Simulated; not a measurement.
input.yaml

```yaml
crystal:
  lattice:
    - [-1.988828344, 1.988828344, 1.988828344]
    - [1.988828344, -1.988828344, 1.988828344]
    - [1.988828344, 1.988828344, -1.988828344]
  atoms:
    - { symbol: Tl, position: [0.0, 0.0, 0.0] }
hamiltonian:
  xc: pbe
  pseudopotentials:
    kind: paw
    paw:
      Tl: "pseudopotentials/Tl.paw"
basis:
  ecutwfc: 420
  fft_grid_basis: typed
kpoints:
  mp_grid: { grid: [18, 18, 18], shift: [0, 0, 0] }
magnetization:
  spin_polarized: false
scf:
  occupations: { method: fermi_dirac, width: 0.1 }
```

Output

```
Engine: dft, x86_64-unknown-linux-gnu
Pseudopotentials: kind: paw
Pseudopotential: Tl, paw, valence charge 13, recommended cutoff 420 eV (normal) 
Functional definition: PBE
  parameter kappa = 0.804
  parameter beta = 0.06672455060314922
  exchange = pbe_x(kappa = kappa, mu = beta*pi^2/3)
  correlation = pbe_c(beta = beta)
Crystal: 1 atoms, lattice volume = 31.467 Å³
Basis set: ecut = 420 eV, 627 PW (Γ)
Bands: 11, of which v1, the nominal top of the filled ones, is band 7 counted from 1 (6 counted from 0)
Symmetry: 48 space group operations
Space group: Im-3m (ITA 229), of the structure as read, at distance tolerance 3.2e-5 Å
k-points: 195 of 5832
Non-local potential: Tl, projectors of the file, l = 0: 2, l = 1: 2, l = 2: 2, l = 3: 1
PAW form: soft (Blöchl's): semilocal exchange-correlation on the pseudo side does not see the compensation charge
PAW one-centre angular grid: Tl, 590 points (default); XC on 64 Gauss nodes
Initial density: superposition of atomic densities (neutral atoms: chi_scale 0, normalization atom), corrected by the library's trained network
Initial wavefunctions: pseudopotential atomic-orbital guess
Functional: x = pbe(κ = 0.804, μ = 0.2195149727645171), c = pbe(β = 0.06672455060314922)
SCF iter   1: F=—  HF=-11444.155533 eV  |F-HF|=—  |Δ(HF+E_count)|=         —  Δρ=5.59e-4  dr2=5.52e-5  ethr=1.77e-3  ⟨swp⟩=5.4  Hψ=13485  notcnv=0
SCF iter   2: F=—  HF=-11444.155049 eV  |F-HF|=—  |Δ(HF+E_count)|=   4.84e-4  Δρ=3.35e-4  dr2=2.67e-5  ethr=4.25e-7  ⟨swp⟩=2.5  Hψ=5119  notcnv=0
SCF iter   3: F=—  HF=-11444.155052 eV  |F-HF|=—  |Δ(HF+E_count)|=   2.44e-6  Δρ=1.84e-4  dr2=6.83e-6  ethr=2.05e-7  ⟨swp⟩=2.1  Hψ=3264  notcnv=0
SCF iter   4: F=—  HF=-11444.155055 eV  |F-HF|=—  |Δ(HF+E_count)|=   3.04e-6  Δρ=4.61e-5  dr2=5.31e-7  ethr=5.26e-8  ⟨swp⟩=2.1  Hψ=2508  notcnv=0
iter 5 did not close the SCF: its close was put off for the readings that it lacked (scf_convergence_deferred on its scf_iter line)
SCF iter   5: F=-11444.155055 eV  HF=-11444.155055 eV  |F-HF|=1.12e-8  |Δ(HF+E_count)|=   1.22e-7  Δρ=1.02e-5  dr2=2.36e-8  ethr=4.09e-9  ⟨swp⟩=2.9  Hψ=3375  notcnv=0
SCF iter   6: F=-11444.155055 eV  HF=-11444.155055 eV  |F-HF|=1.41e-9  |Δ(HF+E_count)|=   1.51e-8  Δρ=5.00e-6  dr2=6.42e-9  ethr=1.82e-10  ⟨swp⟩=1.0  Hψ=5365  notcnv=0
SCF 1 converged in 6 iterations: F = -11444.155055 eV  dr2 = 6.42e-9
SCF converged after 6 iterations
Free energy (F): -11444.155055 eV
Harris-Foulkes:  -11444.155055 eV  (|F-HF|=1.41e-9)
Internal energy: -11444.138878 eV  (E = F + TS)
E sigma→0 (E₀):  -11444.146966 eV
Entropy (-TS):   -0.016177 eV (-16.177 meV/atom)
Fermi energy:    9.141582 eV
--- Per-component energies (eV) ---
  E_band       = -7.799295
  E_kinetic    = 333.016807
  E_local      = -929.449856  (includes V_loc(G=0)·N_el)
  E_nonlocal   = 317.124687
  E_hartree    = 342.880501
  E_xc         = -230.490473
  E_vxc        = -141.786106  (∫ρ·V_xc dr)
  E_paw        = -10163.974617  (= ΣΔE_a)
  E_vpaw       = -272.467140  (= ΣTr[D̂ρ^β])
  E_aug_tail   = 0.000034  (compensation charges beyond the density's cutoff)
  E_ewald      = -1113.245961
  E_smearing   = -0.016177  (= −TS)
  E_closure    = 0.000000  (closes the sum)
  Σ components = -11444.155055   (vs F -11444.155055, Δ=0.00e0)
```

Run time: the run behind this needed 4.7 s of wall time on one thread (processor not recorded). The program was a development build.
